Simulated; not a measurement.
**Li2O: a single-point run**

Wanted: a converged single-point run for Li2O, and a check of what comes out. The structure is shown as the input types it.

Computed with an electronic-structure code (density functional or hybrid calculation with the settings of its input, plane waves (as first typed), unless a step's input says otherwise).

5 further runs of the same task are left out: 5 that didn't finish.

### 1 The system as given

It takes space group Fm-3m (No. 225, cubic). The conventional cell has a = 4.573 Å, b = 4.573 Å, c = 4.573 Å, α = 90.00°, β = 90.00°, γ = 90.00°. Around O (site symmetry m-3m) lie 8 Li at 1.98 Å. Around Li (site symmetry -43m) lie 4 O at 1.98 Å.

Structure file:

```xyz
3
Lattice="0.0000 2.2864 2.2864 2.2864 0.0000 2.2864 2.2864 2.2864 0.0000" Properties=species:S:1:pos:R:3 pbc="T T T"
O     0.0000    0.0000    0.0000
Li    1.1432    1.1432    1.1432
Li    3.4296    3.4296    3.4296
```

### 2 The calculation

File input.yaml:

```yaml
crystal:
  lattice:
    - [0.0, 2.2863684517, 2.2863684517]
    - [2.2863684517, 0.0, 2.2863684517]
    - [2.2863684517, 2.2863684517, 0.0]
  atoms:
    - { symbol: O, position: [0.0, 0.0, 0.0] }
    - { symbol: Li, position: [0.25, 0.25, 0.25] }
    - { symbol: Li, position: [0.75, 0.75, 0.75] }
kpoints:
  mp_grid: { grid: [6, 6, 6] }
hamiltonian:
  xc: pbesol
scf:
  occupations: { method: fixed }
  n_extra_bands: 4
  max_iter: 88
output:
  forces: true
  stress: true
  eigenvalues: true
basis:
  ecutwfc: 120
```

Run with:

```sh
> dft run input.yaml --threads 4 --pin off --max-ram 3686MiB --backend cpu --events-out ev --progress --plain --runs-dir out
```

Q: Will this input give a usable result? If not, why, and what should change?

The program finished normally, with warnings (cutoff below recommended, metallic iterate). It gives a pressure of 37 GPa, which is large; a structure far from rest gives such values too, whatever the setting.

In the input, basis.ecutwfc is 120. With so few plane waves the basis is incomplete by a wide margin. The potentials' recommended cutoff is 420 eV.

The test: delete basis.ecutwfc (the default then holds).

Run times: of two timed runs behind this (inputs of 3 atoms), the shorter needed 1.3 s of wall time and the longer 1.4 s, on 4 threads (processor not recorded). For example: PBEsol single point, 1.4 s. The program was a development build.
